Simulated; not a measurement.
Level of theory: DFT PBE, scalar-relativistic, plane waves, PAW. All cells share a 420 eV cutoff and Γ-centred k meshes spaced at most about 0.3 Å⁻¹ (2π included). No spin polarisation in the final relaxations.

These are static total energies at zero pressure.

Two forms of HfTi₃O₈ were relaxed alike.

A.

```cif
data_structure
_symmetry_space_group_name_H-M 'P4/mmm'
_symmetry_Int_Tables_number 123
_cell_length_a 3.4676
_cell_length_b 3.4676
_cell_length_c 9.8093
_cell_angle_alpha 90.000
_cell_angle_beta 90.000
_cell_angle_gamma 90.000
_cell_volume 117.95
loop_
_atom_site_label
_atom_site_type_symbol
_atom_site_symmetry_multiplicity
_atom_site_Wyckoff_symbol
_atom_site_fract_x
_atom_site_fract_y
_atom_site_fract_z
_atom_site_occupancy
Hf1 Hf 1 c 0.50000 0.50000 0.00000 1
Ti1 Ti 2 g 0.00000 0.00000 0.74512 1
Ti2 Ti 1 d 0.50000 0.50000 0.50000 1
O1 O 4 i 0.50000 0.00000 0.86817 1
O2 O 4 i 0.50000 0.00000 0.37736 1
```

B.

```cif
data_structure
_symmetry_space_group_name_H-M 'Pm-3m'
_symmetry_Int_Tables_number 221
_cell_length_a 4.9045
_cell_length_b 4.9045
_cell_length_c 4.9045
_cell_angle_alpha 90.000
_cell_angle_beta 90.000
_cell_angle_gamma 90.000
_cell_volume 117.97
loop_
_atom_site_label
_atom_site_type_symbol
_atom_site_symmetry_multiplicity
_atom_site_Wyckoff_symbol
_atom_site_fract_x
_atom_site_fract_y
_atom_site_fract_z
_atom_site_occupancy
Hf1 Hf 1 b 0.50000 0.50000 0.50000 1
Ti1 Ti 3 d 0.50000 0.00000 0.00000 1
O1 O 8 g 0.75435 0.24565 0.24565 1
```

Task: Which arrangement of the elements on these sites is preferred, and by what margin?

Result: They are level within the accuracy (2 meV/atom apart, with A the lower in these runs). The two share one framework of sites and differ in which element sits where. A has Hf and Ti ordered on fluorite sites, space group P4/mmm (No. 123), 9.8 Å³/atom and a gap of 1.19 eV on its mesh; B has Hf and Ti ordered on fluorite sites, space group Pm-3m (No. 221), 9.8 Å³/atom and a gap of 1.26 eV. Counting O atoms around Hf and Ti (those within 1.25 times the shortest such distance or 1.15 times the sum of covalent radii, 1.27 where that leaves under three), A and B both have Hf 8, Ti 8. Both come from invented guesses. A third cell relaxed alike, in Cmmm, lies 229 meV/atom below the lower of the two.

These runs have no spin–orbit coupling, which can matter for Hf. Kohn–Sham gaps at this level usually fall short of measured ones. Cells relaxed within their symmetry can be saddle points.

Timing: 3 of the runs behind this (PBE cell relaxation; inputs of 12 atoms) needed 76 s to 3 min of wall time each, on one thread of Intel Xeon at 2.5 GHz (Skylake/Cascade Lake). Launch command: `dft run input.yaml --threads 1 --pin off --max-ram 2560MiB --backend cpu --events-out ev --progress --plain --runs-dir out`. The hosts were shared, and the program was a development build.
